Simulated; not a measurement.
Input

```yaml
crystal:
  lattice:
    - [2.7974411088, 0.0, 0.0]
    - [0.0, 2.7974411088, 0.0]
    - [0.0, 0.0, 2.7974411088]
  atoms:
    - { symbol: Ge, position: [0.0, 0.0, 0.0] }
hamiltonian:
  xc: blyp
  pseudopotentials:
    kind: paw
    paw:
      Ge: "pseudopotentials/Ge.paw"
basis:
  ecutwfc: 420
  fft_grid_basis: typed
kpoints:
  mp_grid: { grid: [18, 18, 18], shift: [0, 0, 0] }
magnetization:
  spin_polarized: false
scf:
  occupations: { method: fermi_dirac, width: 0.1 }
```

Terminal output

```
Engine: dft, aarch64-unknown-linux-gnu
Pseudopotentials: kind: paw
Pseudopotential: Ge, paw, valence charge 14, recommended cutoff 420 eV (normal) 
Functional definition: BLYP
  parameter beta = 0.0042
  parameter a = 0.04918
  parameter b = 0.132
  parameter c = 0.2533
  parameter d = 0.349
  exchange = b88_x(beta = beta)
  correlation = lyp_c(a = a, b = b, c = c, d = d)
Crystal: 1 atoms, lattice volume = 21.892 Å³
Basis set: ecut = 420 eV, 437 PW (Γ), exchange–correlation on 40×40×40 points (8 copies of the dense FFT grid, shifted against one another)
Bands: 11, of which v1, the nominal top of the filled ones, is band 7 counted from 1 (6 counted from 0)
Symmetry: 48 space group operations
Space group: Pm-3m (ITA 221), of the structure as read, at distance tolerance 2.8e-5 Å
k-points: 220 of 5832
Non-local potential: Ge, projectors of the file, l = 0: 2, l = 1: 2, l = 2: 3, l = 3: 1
PAW form: soft (Blöchl's): semilocal exchange-correlation on the pseudo side does not see the compensation charge
PAW frozen core: Ge, regenerated for the run's functional, and the local potential with it (the file was generated under x = pbe(κ = 0.804, μ = 0.2195149727645171), c = pbe(β = 0.06672455060314922))
PAW one-centre angular grid: Ge, 590 points (default); XC on 64 Gauss nodes
Initial density: superposition of atomic densities (neutral atoms: chi_scale 0, normalization atom), corrected by the library's trained network
Initial wavefunctions: pseudopotential atomic-orbital guess
Functional: x = b88, c = lyp
SCF iter   1: F=—  HF=-4304.875910 eV  |F-HF|=—  |Δ(HF+E_count)|=         —  Δρ=7.63e-3  dr2=1.23e-2  ethr=1.77e-3  ⟨swp⟩=5.2  Hψ=14147  notcnv=0
SCF iter   2: F=—  HF=-4304.873160 eV  |F-HF|=—  |Δ(HF+E_count)|=   2.75e-3  Δρ=4.98e-3  dr2=5.80e-3  ethr=8.82e-5  ⟨swp⟩=1.0  Hψ=4180  notcnv=0
SCF iter   3: F=—  HF=-4304.871342 eV  |F-HF|=—  |Δ(HF+E_count)|=   1.82e-3  Δρ=1.24e-3  dr2=2.26e-4  ethr=4.14e-5  ⟨swp⟩=2.4  Hψ=3991  notcnv=0
SCF iter   4: F=—  HF=-4304.871154 eV  |F-HF|=—  |Δ(HF+E_count)|=   1.88e-4  Δρ=3.48e-4  dr2=1.18e-5  ethr=1.61e-6  ⟨swp⟩=2.0  Hψ=3948  notcnv=0
SCF iter   5: F=—  HF=-4304.871194 eV  |F-HF|=—  |Δ(HF+E_count)|=   3.94e-5  Δρ=1.65e-4  dr2=2.99e-6  ethr=8.46e-8  ⟨swp⟩=2.0  Hψ=3965  notcnv=0
SCF iter   6: F=-4304.871190 eV  HF=-4304.871190 eV  |F-HF|=8.74e-8  |Δ(HF+E_count)|=   3.61e-6  Δρ=1.68e-5  dr2=2.80e-8  ethr=7.14e-10  ⟨swp⟩=1.0  Hψ=7248  notcnv=0
SCF 1 converged in 6 iterations: F = -4304.871190 eV  dr2 = 2.80e-8
SCF converged after 6 iterations
Free energy (F): -4304.871190 eV
Harris-Foulkes:  -4304.871190 eV  (|F-HF|=8.74e-8)
Internal energy: -4304.853697 eV  (E = F + TS)
E sigma→0 (E₀):  -4304.862443 eV
Entropy (-TS):   -0.017493 eV (-17.493 meV/atom)
Fermi energy:    9.110598 eV
--- Per-component energies (eV) ---
  E_band       = -137.404910
  E_kinetic    = 110.281636
  E_local      = -2295.492463  (includes V_loc(G=0)·N_el)
  E_nonlocal   = 411.303544
  E_hartree    = 1002.783414
  E_xc         = -74.007520
  E_vxc        = -62.107966  (∫ρ·V_xc dr)
  E_paw        = -2028.562547  (= ΣΔE_a)
  E_vpaw       = -306.966654  (= ΣTr[D̂ρ^β])
  E_aug_tail   = 0.000318  (compensation charges beyond the density's cutoff)
  E_ewald      = -1431.270747
  E_core_change = 0.110668  (= ΣΔE_core)
  E_smearing   = -0.017493  (= −TS)
  E_closure    = 0.000000  (closes the sum)
  Σ components = -4304.871190   (vs F -4304.871190, Δ=0.00e0)
```

Timing: the run behind this took 1.6 s (wall time) on 2 threads (processor not recorded). The program was a development build.
